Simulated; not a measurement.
Theory: DFT PBE, scalar-relativistic, plane waves, PAW. All cells share a 420 eV cutoff and Γ-centred k meshes spaced at most about 0.3 Å⁻¹ (about 0.25 or finer for metals, 2π included). No spin polarisation.

Each guess is relaxed in cell and atoms at zero pressure, on a coarse mesh first where it starts far from rest and then on a converged one. The steps can't lower the symmetry of the start, but it can rise. Energies are static (0 K, no zero-point motion).

Two unrelaxed guesses for W3C:

Guess 1.

```xyz
4
Lattice="0.0000 3.4145 3.4145 3.4145 0.0000 3.4145 3.4145 3.4145 0.0000" Properties=species:S:1:pos:R:3 pbc="T T T"
W     5.1217    5.1217    5.1217
W     0.0000    0.0000    0.0000
W     1.7072    1.7072    1.7072
C     3.4145    3.4145    3.4145
```

Guess 2.

```xyz
4
Lattice="4.1061 0.0000 0.0000 -2.0531 3.5560 0.0000 0.0000 0.0000 4.3847" Properties=species:S:1:pos:R:3 pbc="T T T"
W     0.0000    0.0000    2.1924
W     0.0000    2.3707    0.0000
W     2.0531    1.1853    0.0000
C     0.0000    0.0000    0.0000
```

Task: Which guess leads to the lower structure, and by how much?

Result: Guess 2 ends lower, by 64 meV/atom. Guess 1: Fm-3m at 19.9 Å³/atom → Fm-3m (BiF3 (D0_3) type) at 14.2 Å³/atom; Guess 2: P6/mmm at 16.0 Å³/atom → P6/mmm at 15.8 Å³/atom. Counting W atoms around C (those within 1.25 times the shortest such distance or 1.15 times the sum of covalent radii, 1.27 where that leaves under three; a plus sign parts nearer from farther groups), the end of guess 1 has C 8+6 and the end of guess 2 has C 2+6. End of guess 1. Conventional cell: a = 6.107 Å. W on a site of symmetry -43m is surrounded by 4 C at 2.64 Å, 4 W at 2.64 Å and 6 W at 3.05 Å; W on a site of symmetry m-3m is surrounded by 8 W at 2.64 Å and 6 C at 3.05 Å; C is surrounded by 8 W at 2.64 Å and 6 W at 3.05 Å. End of guess 2. Conventional cell: a = 4.277 Å, c = 3.990 Å. W on a site of symmetry 6/mmm has 2 C at 1.99 Å and 12 W at 3.17 Å; W on a site of symmetry -6m2 is surrounded by 3 C at 2.47 Å, 3 W at 2.47 Å and 6 W at 3.17 Å; around C lie 2 W at 1.99 Å and 6 W at 2.47 Å.

Ends held by symmetry can be saddle points. Neither end is the lowest form computed: that has space group R-3c (No. 167) and lies 1.36 eV/atom below the better end. Even the lowest of the cells shown lies +1.41 eV/atom against the elements. These runs have no spin–orbit coupling, which can matter for W.

Some candidate types were left out of the draw beforehand, so a known form may be missing.
